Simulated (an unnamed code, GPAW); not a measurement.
## A script for SnTe (GLLB-SC)

These are simulated results from GPAW 26.7.0, not measurements. The cell was built from a prototype and was relaxed with r2SCAN in plane waves (unnamed code). It may be hypothetical. It is a single sheet, repeated along a and b, with vacuum along c. All runs are without spin polarisation.

In-plane lattice: a = 4.724 Å, b = 4.494 Å, γ = 90.0°; thickness between the outer nuclei 3.00 Å. Sn is surrounded by 5 Te at 2.90–3.50 Å; Te is surrounded by 5 Sn at 2.90–3.50 Å.

GLLB-SC is a model potential. Its fundamental gap is the Kohn-Sham gap plus a derivative discontinuity, which the script evaluates at the band edges among the listed k points. Its total energy isn't variational and serves nothing here.

Input script:

```python
import json
from ase import Atoms
from gpaw import GPAW, PW, FermiDirac

atoms = Atoms(['Sn', 'Te', 'Sn', 'Te'],
              cell=[[4.72394361, 0.0, 0.0], [0.0, 4.49377313, 0.0], [0.0, 0.0, 29.4168238]],
              scaled_positions=[[0.083585376, 0.0, 0.37012656], [0.516414624, 0.5, 0.373870141], [0.583585376, 0.5, 0.275762341], [0.016414624, 0.0, 0.27201876]],
              pbc=True)
calc = GPAW(mode=PW(400), xc='GLLBSC', kpts={'size': (4, 4, 1), 'gamma': True},
            occupations=FermiDirac(0.02), maxiter=100, legacy_gpaw=True, txt='gpaw.txt')
atoms.calc = calc
res = {'energy': atoms.get_potential_energy(force_consistent=True)}
res['electrons'] = calc.get_number_of_electrons()
res['k'] = calc.get_ibz_k_points().tolist()
res['levels'] = [calc.get_eigenvalues(kpt=i).tolist() for i in range(len(res['k']))]
points = [[0.0, 0.0, 0.0], [0.5, 0.0, 0.0], [0.5, 0.5, 0.0], [0.0, 0.5, 0.0], [0.39974, 0.0, 0.0], [0.0, 0.411458, 0.0]]
bands = calc.fixed_density(kpts=points, symmetry='off', nbands=round(res['electrons']) // 2 + 6, convergence={'bands': -2}, txt='bands.txt')
res['points'] = [bands.get_eigenvalues(kpt=i).tolist() for i in range(len(points))]
homo, lumo = bands.get_homo_lumo()
potential = calc.hamiltonian.xc.response.calculate_discontinuity_potential(homo, lumo)
res['discontinuity'] = bands.hamiltonian.xc.response.calculate_discontinuity(potential)
json.dump(res, open('results.json', 'w'))
print('free energy (eV):', round(res['energy'], 5))
```

Command: `python run.py`.

The log gpaw.txt, trimmed of paths, versions and times, then the last line on the terminal. An iter line gives the energy in eV and the logarithms of the changes of orbitals (plane waves alone) and density (c: converged):

```
___ ___ ___ _ _ _
 |   |   |_  | | | |

 | | | | | . | | | |

 |__ |  _|___|_____|  26.7.0
 |___|_|

Input parameters:
  kpts: {gamma: True,
         size: (4, 4, 1)}
  maxiter: 100
  mode: {ecut: 400.0,
         name: pw}
  occupations: {fixmagmom: False,
                name: fermi-dirac,
                width: 0.02}
  xc: GLLBSC

System changes: positions, numbers, cell, pbc, initial_charges, initial_magmoms

Initialize ...

species:
  Sn:
    name:    Tin
    Z:       50.0
    valence: 14
    core:    36
    charge:  0.0  # [|e|]
    compensation charges:
      type: gauss
      rc: 0.38  # [Å]
      lmax: 2
    cutoffs:
      filter: 2.23  # [Å]
      core: 2.35  # [Å]
    projectors
    | kind |    occ | energy [eV] | rcut [Å] |

    |------|--------|-------------|----------|

    |   5s |  2.000 |     -11.581 |    1.201 |

    |   5p |  2.000 |      -5.035 |    1.270 |

    |   4d | 10.000 |     -27.256 |    1.185 |

    |    s |        |      15.630 |    1.201 |

    |    p |        |      22.176 |    1.270 |

    |    d |        |      -0.045 |    1.185 |

    Using partial waves for Sn as LCAO basis

  Te:
    name:    Tellurium
    Z:       52.0
    valence: 6
    core:    46
    charge:  0.0  # [|e|]
    compensation charges:
      type: gauss
      rc: 0.36  # [Å]
      lmax: 2
    cutoffs:
      filter: 2.09  # [Å]
      core: 3.17  # [Å]
    projectors
    | kind |    occ | energy [eV] | rcut [Å] |

    |------|--------|-------------|----------|

    |   5s |  2.000 |     -17.259 |    1.180 |

    |   5p |  4.000 |      -8.515 |    1.196 |

    |    s |        |       9.952 |    1.180 |

    |    p |        |      18.697 |    1.196 |

    |    d |        |       0.000 |    1.238 |

    Using partial waves for Te as LCAO basis

Reference energy: -705294.807561  # eV

Spin-paired calculation

Convergence criteria:
 Maximum [total energy] change in last 3 cyles: 0.0005 eV / valence electron
 Maximum integral of absolute [dens]ity change: 0.0001 electrons / valence electron
 Maximum integral of absolute [eigenst]ate change: 4e-08 eV^2 / valence electron
 Maximum number of scf [iter]ations: 100
 (Square brackets indicate name in SCF output, whereas a 'c' in
 the SCF output indicates the quantity has converged.)

Symmetries present (total): 2

  ( 1  0  0)  ( 1  0  0)
  ( 0  1  0)  ( 0 -1  0)
  ( 0  0  1)  ( 0  0  1)

16 k-points: 4 x 4 x 1 Monkhorst-Pack grid + [1/8,1/8,0.000000]
9 k-points in the irreducible part of the Brillouin zone
       k-points in crystal coordinates                weights
   0:     0.00000000    0.00000000    0.00000000          1/16
   1:     0.00000000    0.25000000    0.00000000          2/16
   2:     0.00000000    0.50000000    0.00000000          1/16
   3:     0.25000000    0.00000000    0.00000000          2/16
   4:     0.25000000    0.25000000    0.00000000          4/16
   5:     0.25000000    0.50000000    0.00000000          2/16
   6:     0.50000000    0.00000000    0.00000000          1/16
   7:     0.50000000    0.25000000    0.00000000          2/16
   8:     0.50000000    0.50000000    0.00000000          1/16

Wave functions: Plane wave expansion
  Cutoff energy: 400.000 eV
  Number of coefficients (min, max): 11284, 11383
  Pulay-stress correction: 0.000000 eV/Ang^3 (de/decut=0.000000)
  Using FFTW library
  ScaLapack parameters: grid=1x1, blocksize=None
  Wavefunction extrapolation:
    Improved wavefunction reuse through dual PAW basis

Occupation numbers: Fermi-Dirac:
  width: 0.0200  # eV

Eigensolver
   Davidson(niter=2)

Densities:
  Coarse grid: 24*21*140 grid
  Fine grid: 48*42*280 grid
  Total Charge: 0.000000

Density mixing:
  Method: separate
  Backend: msr1
  Linear mixing parameter: 0.05
  old densities: 10
  Width of damping distribution: 1.1
  Damping of long wavelength oscillations: 20

Hamiltonian:
  XC and Coulomb potentials evaluated on a 48*42*280 grid
  Using the GLLBSC Exchange-Correlation functional
  External potential:
    NoExternalPotential

XC parameters: GLLBSC functional being used consists of
  -----------------------------------------------------------------------
  | Weight | Module     | Description                                   |

  -----------------------------------------------------------------------
  |  1.000 | SCREENING  | GGA_X_PBE_SOL with 2 nearest neighbor stencil |

  |  1.000 | RESPONSE   | eps=0.0500 eV                                 |

  |  1.000 | XC         | GGA_C_PBE_SOL with 2 nearest neighbor stencil |

  -----------------------------------------------------------------------

Total number of cores used: 1

Number of atoms: 4
Number of atomic orbitals: 26
Number of bands in calculation: 26
Number of valence electrons: 40
Bands to converge: occupied

... initialized

Initializing position-dependent things.

Density initialized from atomic densities
Creating initial wave functions:
  26 bands from LCAO basis set

    .-----------.
   /|           |

  / |           |

 *  |           |

 |  |           |

 |  |           |

 |  |           |

 |  |           |

 |  |           |

 |  |           |

 |  |           |

 |  |           |

 |  |           |

 |  |           |

 |  |           |

 |  |           |

 |  |           |

 |  |           |

 |  |           |

 |  |           |

 |  |           |

 |  |           |

 |  |           |

 |  |           |

 |  |    Te     |

 |  |           |

 |Sn|           |

 |  |           |

 |  |     Sn    |

 Te |           |

 |  |           |

 |  |           |

 |  |           |

 |  |           |

 |  |           |

 |  |           |

 |  .-----------.
 | /           /
 |/           /
 *-----------*
Positions:
   0 Sn     0.394853    0.000000   10.887948    ( 0.0000,  0.0000,  0.0000)
   1 Te     2.439514    2.246887   10.998072    ( 0.0000,  0.0000,  0.0000)
   2 Sn     2.756824    2.246887    8.112052    ( 0.0000,  0.0000,  0.0000)
   3 Te     0.077542    0.000000    8.001928    ( 0.0000,  0.0000,  0.0000)

Unit cell:
           periodic     x           y           z      points  spacing
  1. axis:    yes    4.723944    0.000000    0.000000    24     0.1968
  2. axis:    yes    0.000000    4.493773    0.000000    21     0.2140
  3. axis:    yes    0.000000    0.000000   29.416824   140     0.2101

  Lengths:   4.723944   4.493773  29.416824
  Angles:   90.000000  90.000000  90.000000

Effective grid spacing dv^(1/3) = 0.2068

iter:   1   -16.928474
iter:   2   -17.047021   -0.94  -1.27
iter:   3   -17.110777   -1.29  -1.24
iter:   4   -17.084156   -1.78  -1.41
iter:   5   -16.936832   -2.22  -1.43
iter:   6   -16.852999   -1.99  -1.62
iter:   7   -16.857796   -2.52  -2.00
iter:   8   -16.859365c  -2.98  -2.14
iter:   9   -16.850360c  -3.27  -2.07
iter:  10   -16.834301   -3.29  -2.18
iter:  11   -16.838848c  -3.76  -3.01
iter:  12   -16.842031c  -4.09  -3.37
iter:  13   -16.842377c  -4.41  -3.55
iter:  14   -16.843871c  -4.71  -3.85
iter:  15   -16.849773c  -4.90  -3.70
iter:  16   -16.850927c  -5.23  -3.87
iter:  17   -16.853686c  -5.50  -4.14c
iter:  18   -16.854991c  -5.81  -4.22c
iter:  19   -16.854858c  -6.09  -4.69c
iter:  20   -16.858554c  -6.30  -4.76c
iter:  21   -16.854739c  -6.74  -4.68c
iter:  22   -16.859389c  -6.78  -4.53c
iter:  23   -16.854774c  -7.27  -4.45c
iter:  24   -16.854714c  -7.62c -4.45c

Converged after 24 iterations.

Energy contributions relative to reference atoms: (reference = -705294.807561)

Kinetic:        +66.938835
Potential:      -62.683389
External:        +0.000000
XC:             -19.613331
Entropy (-ST):   -0.000000
Local:           -1.496829
SIC:             +0.000000
--------------------------
Free energy:    -16.854714
Extrapolated:   -16.854714

GLLBSC response reference energy: -3.17982 eV (from HOMO)

Showing only first 2 kpts
 Kpt  Band  Eigenvalues  Occupancy
  0    18     -4.54132    2.00000
  0    19     -3.63183    2.00000
  0    20     -1.25498    0.00000
  0    21     -0.30002    0.00000

  1    18     -3.81643    2.00000
  1    19     -3.64474    2.00000
  1    20     -1.18903    0.00000
  1    21     -0.99604    0.00000

Fermi level: -2.34615

Gap: 1.637 eV
Transition (v -> c):
  (s=0, k=6, n=19, [0.50, 0.00, 0.00]) -> (s=0, k=2, n=20, [0.00, 0.50, 0.00])
Direct/indirect transitions are different
Direct gap: 1.743 eV
Transition at: (s=0, k=6, n=19, [0.50, 0.00, 0.00])

free energy (eV): -16.85471
```

The gap in the log is over the mesh alone; results.json adds the listed points. GLLB-SC gives a gap of 1.46 eV (1.003 eV Kohn-Sham over the listed points plus 0.455 eV discontinuity). On the same cell, plane-wave PBE (unnamed code, 6×6×1 k points and the special points) gives a gap of 0.87 eV and r2SCAN a gap of 1.04 eV; on shared hosts these took about 45 and 130 core-seconds on the 4-atom cell. Spin-orbit coupling, left out in all these runs, can cut or reorder the gap by tenths of an eV, up to about 1 eV with Pb or Bi.

No spin-orbit coupling is included; it can move band edges with weight on the heavy atoms by tenths of an eV.
